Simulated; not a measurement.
Method: DFT PBE, scalar-relativistic, plane waves, PAW. Settings: cutoff 420 eV, Γ-centred meshes spaced at most about 0.3 Å⁻¹, and about 0.25 Å⁻¹ or finer for metals (2π included), Gaussian smearing. No spin polarisation in the final relaxations.

Temperature and zero-point effects are left out.

Two forms of In₂SbAs were relaxed alike.

A.

```
In Sb As
1.0
     4.52411    0.00000    0.00000
    -2.26205    3.91799    0.00000
     0.00000    0.00000    7.44951
In Sb As
2 1 1
Cartesian
  2.2621 1.3060 3.8381
  0.0000 2.6120 7.3505
  0.0000 2.6120 2.7792
  2.2621 1.3060 6.5259
```

B.

```
In Sb As
1.0
     6.06733    0.00000    0.00000
     0.00000    2.97570    3.06831
     0.00000   -2.97570    3.06831
In Sb As
2 1 1
Direct
  0.00000 0.95093 0.95093
  0.00000 0.45522 0.45522
  0.50000 0.38859 0.38859
  0.50000 0.95526 0.95526
```

Question: Which form is favoured at zero pressure, and by what margin per atom?

Answer: A is lower, by 206 meV/atom. A has Sb and As ordered on wurtzite sites, space group P3m1 (No. 156), 33.0 Å³/atom and no gap on its mesh; B has space group Amm2 (No. 38), 27.7 Å³/atom and no gap. Counting As or Sb atoms around In (for each partner element, those within 1.25 times its shortest distance or 1.15 times the sum of covalent radii, where it is the nearest in units of that sum or under 1.3), A has In 4 and B has In 2. The lower one is the more open, so pressure narrows the difference. In A, In on its first site has 1 As at 2.69 Å and 3 Sb at 2.82 Å; Sb has 4 In at 2.82–2.88 Å; As has 4 In at 2.69–2.74 Å; 1 more site not described. In B, In on its first site is surrounded by 4 In at 2.98–3.09 Å and 2 As at 3.03 Å; around Sb lie 1 As at 2.66 Å, 2 As at 3.00 Å, 2 In at 3.06 Å and 1 As at 3.48 Å; around As lie 1 Sb at 2.66 Å, 2 Sb at 3.00 Å, 2 In at 3.03 Å and 1 Sb at 3.48 Å; 1 more site not described. Both come from invented guesses. A third cell relaxed alike, in P-4m2, lies 13 meV/atom below the lower of the two.

Spin–orbit coupling, which can matter for Sb, is left out. The zero gap of P3m1 may come from the functional, which often closes small gaps. Cells relaxed within their symmetry can be saddle points.

Cost: 3 of the runs behind this (PBE cell relaxation; inputs of 4 atoms) took 1.7 to 8.8 min of wall time each, on one thread of Intel Xeon 6975P-C (Granite Rapids). Launch command: `dft run input.yaml --threads 1 --pin off --max-ram 2560MiB --backend cpu --events-out ev --progress --plain --runs-dir out`. The hosts were shared, so the times are rough. The program was a development build.
